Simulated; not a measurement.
A plane-wave DFT run (scalar-relativistic PAW potentials unless the input names others): input and command.

```yaml
crystal:
  lattice:
    - [4.6699096919, 0.0, 0.0]
    - [0.0, 4.6699096919, 0.0]
    - [0.0, 0.0, 4.6699096919]
  atoms:
    - { symbol: Ta, position: [0.0, 0.0, 0.0], spin: -0.17 }
    - { symbol: Ta, position: [0.5, 0.5, 0.5], spin: -0.17 }
    - { symbol: Co, position: [0.0, 0.5, 0.25], spin: 1.48 }
    - { symbol: Co, position: [0.0, 0.5, 0.75], spin: 1.48 }
    - { symbol: Co, position: [0.25, 0.0, 0.5], spin: 1.48 }
    - { symbol: Co, position: [0.75, 0.0, 0.5], spin: 1.48 }
    - { symbol: Co, position: [0.5, 0.75, 0.0], spin: 1.48 }
    - { symbol: Co, position: [0.5, 0.25, 0.0], spin: 1.48 }
basis:
  ecutwfc: 420
kpoints:
  mp_grid: { grid: [8, 8, 8] }
hamiltonian:
  xc: pbe
scf:
  occupations: { method: gaussian, width: 0.1 }
  lower_state_search: standard
output:
  forces: true
  eigenvalues: true
  stress: true
magnetization:
  spin_polarized: true
```

```bash
dft run input.yaml --threads 1 --pin off --max-ram 2560MiB --backend cpu --events-out ev --progress --plain --runs-dir out
```

Abridged log:
```
Basis set: ecut = 420 eV, 1935 PW (Γ), exchange–correlation on 64×64×64 points (8 copies of the dense FFT grid, shifted against one another)
Bands: 83, of which v1, the nominal top of the filled ones, is band 64 counted from 1 (63 counted from 0)
Symmetry: 48 space group operations
k-points: 35 of 512
SCF iter   1: F=—  HF=-50618.655667 eV  |F-HF|=—  |Δ(HF+E_count)|=         —  Δρ=6.15e-2 (↑3.45e-2 ↓6.15e-2) dr2=5.11e0  dr2_m=3.00e-1  M=7.769 μB ∫|m|=9.175 μB  β_m=0.30  ethr=3.10e-3  ⟨swp⟩=5.7  Hψ=17557  notcnv=0  defer=22
Mixer restart at iter 1: flushing history
spin=Collinear: Kerker preconditioning applied to the charge; magnetization (m = ρ↑ − ρ↓) channel mixes plain (no charge-response kernel on spin).
SCF iter   2: F=—  HF=-50617.386262 eV  |F-HF|=—  |Δ(HF+E_count)|=    1.27e0  Δρ=2.46e-2 (↑1.77e-2 ↓2.46e-2) dr2=1.31e0  dr2_m=1.65e-1  M=7.675 μB ∫|m|=9.119 μB  β_m=0.36  ethr=3.10e-3  ⟨swp⟩=2.5  Hψ=9251  notcnv=0  defer=651
SCF iter   3: F=—  HF=-50619.274559 eV  |F-HF|=—  |Δ(HF+E_count)|=    1.89e0  Δρ=1.70e-2 (↑1.62e-2 ↓1.70e-2) dr2=1.21e0  dr2_m=5.33e-2  M=7.524 μB ∫|m|=8.965 μB  β_m=0.68  ethr=1.03e-3  ⟨swp⟩=2.0  Hψ=6432  notcnv=0  defer=652
SCF iter   4: F=—  HF=-50621.923902 eV  |F-HF|=—  |Δ(HF+E_count)|=    2.65e0  Δρ=1.58e-2 (↑1.10e-2 ↓1.58e-2) dr2=8.27e-1  dr2_m=6.58e-3  M=7.262 μB ∫|m|=8.616 μB  β_m=0.84  ethr=9.45e-4  ⟨swp⟩=2.9  Hψ=9408  notcnv=0  defer=651
SCF iter   5: F=—  HF=-50621.869191 eV  |F-HF|=—  |Δ(HF+E_count)|=   5.47e-2  Δρ=9.86e-3 (↑6.96e-3 ↓9.86e-3) dr2=1.71e-1  dr2_m=2.23e-3  M=7.227 μB ∫|m|=8.591 μB  β_m=0.92  ethr=6.46e-4  ⟨swp⟩=2.4  Hψ=9597  notcnv=0  defer=630
SCF iter   6: F=—  HF=-50621.918500 eV  |F-HF|=—  |Δ(HF+E_count)|=   4.93e-2  Δρ=4.77e-3 (↑2.91e-3 ↓4.77e-3) dr2=3.99e-2  dr2_m=8.98e-4  M=7.253 μB ∫|m|=8.662 μB  β_m=0.96  ethr=1.33e-4  ⟨swp⟩=2.1  Hψ=8064  notcnv=0  defer=630
SCF iter   7: F=—  HF=-50621.921102 eV  |F-HF|=—  |Δ(HF+E_count)|=   2.60e-3  Δρ=4.73e-4 (↑2.57e-4 ↓4.73e-4) dr2=6.01e-4  dr2_m=1.68e-5  M=7.260 μB ∫|m|=8.677 μB  β_m=0.98  ethr=3.11e-5  ⟨swp⟩=2.0  Hψ=8266  notcnv=0  defer=630
SCF iter   8: F=—  HF=-50621.921236 eV  |F-HF|=—  |Δ(HF+E_count)|=   1.33e-4  Δρ=1.09e-4 (↑1.09e-4 ↓9.70e-5) dr2=2.96e-5  dr2_m=1.15e-7  M=7.262 μB ∫|m|=8.681 μB  β_m=0.99  ethr=4.70e-7  ⟨swp⟩=2.0  Hψ=10286  notcnv=0  defer=630
SCF iter   9: F=—  HF=-50621.921248 eV  |F-HF|=—  |Δ(HF+E_count)|=   1.26e-5  Δρ=2.06e-5 (↑1.47e-5 ↓2.06e-5) dr2=1.44e-6  dr2_m=3.08e-8  M=7.262 μB ∫|m|=8.681 μB  β_m=0.99  ethr=2.31e-8  ⟨swp⟩=2.0  Hψ=7893  notcnv=0  defer=630
SCF iter  10: F=—  HF=-50621.921248 eV  |F-HF|=—  |Δ(HF+E_count)|=   9.72e-8  Δρ=1.84e-5 (↑1.16e-5 ↓1.84e-5) dr2=7.40e-7  dr2_m=1.28e-8  M=7.262 μB ∫|m|=8.681 μB  β_m=1.00  ethr=1.13e-9  ⟨swp⟩=2.1  Hψ=7733  notcnv=0  defer=630
SCF iter  11: F=—  HF=-50621.921248 eV  |F-HF|=—  |Δ(HF+E_count)|=   2.96e-8  Δρ=1.07e-6 (↑6.63e-7 ↓1.07e-6) dr2=1.29e-9  dr2_m=3.01e-10  M=7.262 μB ∫|m|=8.681 μB  β_m=1.00  ethr=5.78e-10  ⟨swp⟩=2.0  Hψ=7956  notcnv=0  defer=630
SCF iter  12: F=-50621.921248 eV  HF=-50621.921248 eV  |F-HF|=8.08e-9  |Δ(HF+E_count)|=  8.73e-10  Δρ=1.83e-6 (↑1.14e-6 ↓1.83e-6) dr2=8.79e-9  dr2_m=1.19e-10  M=7.262 μB ∫|m|=8.681 μB  ethr=1.01e-12  ⟨swp⟩=7.9  Hψ=22393  notcnv=0
SCF 1 converged in 12 iterations: F = -50621.921248 eV  dr2 = 8.79e-9
SCF converged after 12 iterations
Magnetization: 7.2617 μB (67.6309 up, 60.3691 down)
Absolute magnetization: 8.6810 μB (∫|ρ↑−ρ↓|, with the PAW one-centre terms)
Spin contamination: 0.2187 ħ² per cell (⟨S²⟩ above its minimum at these occupations)
Per-site moments (μB) at R_I (Å): [(-0.16571517, 1.07685553), (-0.16571517, 1.07685553), (1.31169719, 0.96316887), (1.31169719, 0.96316887), (1.31169719, 0.96316887), (1.31169719, 0.96316887), (1.31169719, 0.96316887), (1.31169719, 0.96316887)]
Free energy (F): -50621.921248 eV
Harris-Foulkes:  -50621.921248 eV  (|F-HF|=8.08e-9)
Internal energy: -50621.867597 eV  (E = F + TS)
E sigma→0 (E₀):  -50621.894423 eV
Entropy (-TS):   -0.053651 eV (-6.706 meV/atom)
Fermi energy:    18.633153 eV
--- Forces (eV/Å), atoms counted from 1 ---
  atom   1  Ta     0.00000000     0.00000000     0.00000000
  atom   2  Ta     0.00000000     0.00000000     0.00000000
  atom   3  Co     0.00000000     0.00000000     0.00000000
  atom   4  Co     0.00000000     0.00000000     0.00000000
  atom   5  Co     0.00000000     0.00000000     0.00000000
  atom   6  Co     0.00000000     0.00000000     0.00000000
  atom   7  Co     0.00000000     0.00000000     0.00000000
  atom   8  Co     0.00000000     0.00000000     0.00000000
--- Stress (GPa, compression-positive) ---
        0.004122       0.000000       0.000000
        0.000000       0.004122       0.000000
        0.000000       0.000000       0.004122
  P = ⅓ Tr σ = 0.0041 GPa (0.041 kbar)
```

Apart from outputs, empty bands and the relaxation, which only the reference makes, the input differs from a reference run on usual settings in scf.lower_state_search: not typed → "standard". The reference, at the same geometry, ended its own course with pressure 0.00 GPa, largest force 0.000 eV/Å, no gap on the mesh. This run converged in 12 SCF iterations with an energy at zero smearing within 0.01 meV/atom of the reference's, pressure 0.00 GPa, largest force 0.000 eV/Å, no gap on the mesh.

Time: 70 s on 1 thread of Arm Neoverse V1 (shared host), peak memory 0.72 GiB.